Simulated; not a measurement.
# CrN (P-6m2): single point with r2SCAN+U

Aim: the single point of CrN with r2SCAN+U.

Program: an electronic-structure code. These are calculated values, not measurements. Logs are shortened: lines on timing, memory, paths and dates and some standing lists are left out, and cuts for length are marked.

**1. The structure**

It takes space group P-6m2 (No. 187, hexagonal). Conventional cell: a = 2.896 Å, b = 2.896 Å, c = 2.827 Å, α = 90.00°, β = 90.00°, γ = 120.00°. Cr (site symmetry -6m2) is surrounded by 6 N at 2.19 Å. N (site symmetry -6m2) is surrounded by 6 Cr at 2.19 Å.

The cell comes from a database or a generator and needn't be the stable form of this composition.

**2. Single point, r2SCAN+U**

Contents of input.yaml:

```yaml
crystal:
  lattice:
    - [2.89624747, 0.0, 0.0]
    - [-1.44812373, 2.50822388, 0.0]
    - [0.0, 0.0, 2.82659404]
  atoms:
    - { symbol: Cr, position: [0.0, 0.0, 0.0] }
    - { symbol: "N", position: [0.6666666667, 0.3333333333, 0.5] }
hamiltonian:
  xc: r2scan
  pseudopotentials: { kind: paw }
  hubbard: { sites: [{ species: Cr, l: d, u_eff: 2.0 }] }
kpoints:
  mp_grid: { grid: [7, 7, 7] }
scf:
  occupations: { method: gaussian, width: 0.05 }
output:
  forces: true
  stress: true
  eigenvalues: true
```

Potentials or basis: built-in PAW.

Command:

```
dft run input.yaml --threads 2 --pin off --max-ram 5632MiB --backend cpu --events-out ev --progress --plain --runs-dir out
```

What it wrote:

```text
Warning: RAYON_NUM_THREADS=2 ignored (pool sized by the plan → 2); use --threads N
Cr: projections on atomic orbitals take those of the free atom [Ne] 3s2 3p6 3d5 4s1, of charge +0.00 (hamiltonian.pseudopotentials.projection_atoms); the dataset's partial waves leave at most 7.0e-7 of an orbital's norm unspanned inside its sphere
N: projections on atomic orbitals take those of the free atom [He] 2s2 2p3, of charge +0.00 (hamiltonian.pseudopotentials.projection_atoms); the dataset's partial waves leave at most 9.3e-9 of an orbital's norm unspanned inside its sphere
Engine: dft, aarch64-unknown-linux-gnu
Pseudopotentials: kind: paw
Pseudopotential: Cr, paw, valence charge 14, recommended cutoff 500 eV (meta_gga), Cr.paw
Pseudopotential: N, paw, valence charge 5, recommended cutoff 500 eV (meta_gga), N.paw
Functional definition: r2SCAN
  parameter k0 = 0.174
  parameter k1 = 0.065
  parameter a1 = 4.9479
  exchange = r2scan_x(k0 = k0, k1 = k1, a1 = a1)
  correlation = r2scan_c
Crystal: 2 atoms, lattice volume = 20.534 Å³
Basis set: ecut = 500 eV, 527 PW (Γ), exchange–correlation on 96×96×96 points (64 copies of the dense FFT grid, shifted against one another)
Bands: 14, of which v1, the nominal top of the filled ones, is band 10 counted from 1 (9 counted from 0)
Symmetry: 12 space group operations
Space group: P-6m2 (ITA 187), of the structure as read, at distance tolerance 2.7e-5 Å
k-points: 32 of 343 (time reversal used)
Non-local potential: Cr, projectors of the file, l = 0: 3, l = 1: 2, l = 2: 3, l = 3: 1
Non-local potential: N, projectors of the file, l = 0: 2, l = 1: 2, l = 2: 1
PAW form: soft (Blöchl's): semilocal exchange-correlation on the pseudo side does not see the compensation charge
PAW frozen core: Cr, regenerated for the run's functional (the file was generated under x = pbe(κ = 0.804, μ = 0.2195149727645171), c = pbe(β = 0.06672455060314922))
PAW frozen core: N, regenerated for the run's functional (the file was generated under x = pbe(κ = 0.804, μ = 0.2195149727645171), c = pbe(β = 0.06672455060314922))
PAW one-centre angular grid: Cr, 590 points (default); XC on 160 Gauss nodes
PAW one-centre angular grid: N, 302 points (default); XC on 160 Gauss nodes
Initial density: superposition of atomic densities (chi_scale 0.1, normalization cell, long waves kept (reshape's long-wave potential 0.00 eV rms))
Initial wavefunctions: pseudopotential atomic-orbital guess
Functional: x = r2scan, c = r2scan; τ floored in thin density (d = 2e-4 eV/Å³)
SCF iter   1: F=—  HF=-3766.004017 eV  |F-HF|=—  |Δ(HF+E_count)|=         —  Δρ=1.79e-1  dr2=7.27e0  dr2_τ=4.03e-1  ethr=3.10e-3  ⟨swp⟩=3.7  Hψ=1870  notcnv=0
preconditioner: auto → none  [metal: Δε(μ)=0.030 eV  Ē_g=9.594 eV  σ=0.050 eV  W_gap=0.30  n_scr=8 (ndim 8)  ℏωp=27.2 eV  f_vac=0.000  D(μ)=2.95/eV (n_scr^D=46)  sad-step TF]
SCF iter   2: F=—  HF=-3765.159256 eV  |F-HF|=—  |Δ(HF+E_count)|=   8.45e-1  Δρ=9.28e-2  dr2=1.24e0  dr2_τ=3.18e-1  ethr=3.10e-3  ⟨swp⟩=3.0  Hψ=1201  notcnv=0  defer=13
SCF iter   3: F=—  HF=-3764.992652 eV  |F-HF|=—  |Δ(HF+E_count)|=   1.67e-1  Δρ=2.86e-2  dr2=1.59e-1  dr2_τ=6.66e-3  ethr=3.10e-3  ⟨swp⟩=2.8  Hψ=1017  notcnv=0  defer=9
SCF iter   4: F=—  HF=-3765.003020 eV  |F-HF|=—  |Δ(HF+E_count)|=   1.04e-2  Δρ=2.28e-2  dr2=1.09e-1  dr2_τ=9.29e-3  ethr=8.35e-4  ⟨swp⟩=2.5  Hψ=759  notcnv=0  defer=9
SCF iter   5: F=—  HF=-3764.993895 eV  |F-HF|=—  |Δ(HF+E_count)|=   9.12e-3  Δρ=1.11e-2  dr2=2.54e-2  dr2_τ=6.11e-4  ethr=5.71e-4  ⟨swp⟩=2.0  Hψ=804  notcnv=0  defer=11
SCF iter   6: F=—  HF=-3764.992259 eV  |F-HF|=—  |Δ(HF+E_count)|=   1.64e-3  Δρ=3.37e-3  dr2=2.03e-3  dr2_τ=1.40e-4  ethr=1.33e-4  ⟨swp⟩=2.1  Hψ=629  notcnv=0  defer=12
SCF iter   7: F=—  HF=-3764.992773 eV  |F-HF|=—  |Δ(HF+E_count)|=   5.14e-4  Δρ=1.63e-3  dr2=5.37e-4  dr2_τ=1.45e-5  ethr=1.07e-5  ⟨swp⟩=1.9  Hψ=495  notcnv=0  defer=12
SCF iter   8: F=—  HF=-3764.992792 eV  |F-HF|=—  |Δ(HF+E_count)|=   1.88e-5  Δρ=4.19e-4  dr2=3.05e-5  dr2_τ=3.32e-6  ethr=2.83e-6  ⟨swp⟩=2.8  Hψ=679  notcnv=0  defer=12
SCF iter   9: F=—  HF=-3764.992809 eV  |F-HF|=—  |Δ(HF+E_count)|=   1.70e-5  Δρ=1.02e-4  dr2=2.37e-6  dr2_τ=2.16e-7  ethr=1.61e-7  ⟨swp⟩=2.4  Hψ=593  notcnv=0  defer=12
SCF iter  10: F=—  HF=-3764.992809 eV  |F-HF|=—  |Δ(HF+E_count)|=   2.45e-7  Δρ=2.30e-5  dr2=1.28e-7  dr2_τ=3.36e-9  ethr=1.25e-8  ⟨swp⟩=1.0  Hψ=436  notcnv=0  defer=12
SCF iter  11: F=-3764.992809 eV  HF=-3764.992809 eV  |F-HF|=1.76e-8  |Δ(HF+E_count)|=   1.96e-9  Δρ=8.46e-6  dr2=1.82e-8  dr2_τ=3.58e-10  ethr=5.26e-10  ⟨swp⟩=5.6  Hψ=1479  notcnv=0
SCF 1 converged in 11 iterations: F = -3764.992809 eV  dr2 = 1.82e-8
SCF converged after 11 iterations
Free energy (F): -3764.992809 eV
Harris-Foulkes:  -3764.992809 eV  (|F-HF|=1.76e-8)
Internal energy: -3764.990630 eV  (E = F + TS)
E sigma→0 (E₀):  -3764.991720 eV
Entropy (-TS):   -0.002179 eV (-1.089 meV/atom)
Fermi energy:    14.236747 eV
--- Per-component energies (eV) ---
  E_band       = -217.902249
  E_kinetic    = 463.931905
  E_local      = -1536.412399  (includes V_loc(G=0)·N_el)
  E_nonlocal   = 121.637786
  E_hartree    = 628.754202
  E_xc         = -194.153628
  E_vxc        = -279.942166  (∫ρ·V_xc dr)
  E_hubbard    = 2.430996  (on-site DFT+U / exact-exchange correction)
  E_vhub       = 0.059844  (the Hubbard potential's part of the band-sum identity)
  E_paw        = -1328.279368  (= ΣΔE_a)
  E_vpaw       = -261.778022  (= ΣTr[D̂ρ^β])
  E_aug_tail   = 0.000248  (compensation charges beyond the density's cutoff)
  E_vtau       = 17.087356  (kinetic-family band-sum trace: ∫τ·v_τ [+ j·A + Jᵃ·Aᵃ] dr)
  E_ewald      = -1922.598480
  E_core_change = -0.301892  (= ΣΔE_core)
  E_smearing   = -0.002179  (= −TS)
  E_closure    = 0.000000  (closes the sum)
  Σ components = -3764.992809   (vs F -3764.992809, Δ=0.00e0)
--- Forces (eV/Å), atoms counted from 1 ---
  atom   1  Cr    -0.00000000     0.00000000     0.00000000
  atom   2  N     -0.00000000     0.00000000     0.00000000
  max |Σ_I F_I| component: 1.55e-16 eV/Å
--- Stress (GPa, compression-positive) ---
      -48.774653      -0.000000       0.000000
       -0.000000     -48.774653       0.000000
        0.000000       0.000000     -70.029270
  P = ⅓ Tr σ = -55.8595 GPa (-558.595 kbar)
--- Band table (eV; the first three rows and the last of 32) ---
  k-point 0: bands = ["-61.2846", "-31.5269", "-31.1444", "-31.1444", "-3.2422", "10.7243", "10.7243", "11.1253", "12.0882", "14.6603", "14.6603", "16.0084", "16.0084", "18.4345"]
  k-point 1: bands = ["-61.2812", "-31.5630", "-31.1412", "-31.1412", "-2.9949", "9.8721", "10.8664", "10.8664", "12.7053", "14.2080", "14.2080", "16.1864", "16.1864", "19.1845"]
  k-point 2: bands = ["-61.2738", "-31.6435", "-31.1342", "-31.1342", "-2.3667", "7.9102", "11.2101", "11.2101", "13.5324", "13.5324", "13.5957", "16.1938", "16.1938", "20.7252"]
  k-point 31: bands = ["-61.2405", "-31.6626", "-31.2874", "-31.2359", "-0.7698", "8.0812", "8.2820", "10.0859", "12.9530", "14.6248", "15.2623", "15.9402", "17.4077", "21.6807"]
Occupation matrices written to <dir>
```

It took 2.4 s on 2 threads of Arm Neoverse V1, shared host; peak memory 0.34 GiB.

What came out:

| Quantity | Value |
| --- | --- |
| Free energy | -3764.9928 eV |
| Pressure | -55.9 GPa |
| Band gap on the k mesh | none (metal or under the smearing width) |

Stress tensor (GPa, compression positive):
```
-48.77   0.00   0.00
  0.00 -48.77   0.00
  0.00   0.00 -70.03
```

Eigenvalues of the final occupation matrices:
| site | spin | trace | eigenvalues |
| --- | --- | --- | --- |
| site 1 | 1 | 2.40 | 0.38 0.38 0.53 0.55 0.55 |

Caveat: the pressure on the cell as given is tens of GPa; the run has no spin polarisation; U without spin polarisation on a metal has little footing; the PAW data sets come from PBE, with cores solved anew for the run's functional, which leaves a small shift of forces and pressure.
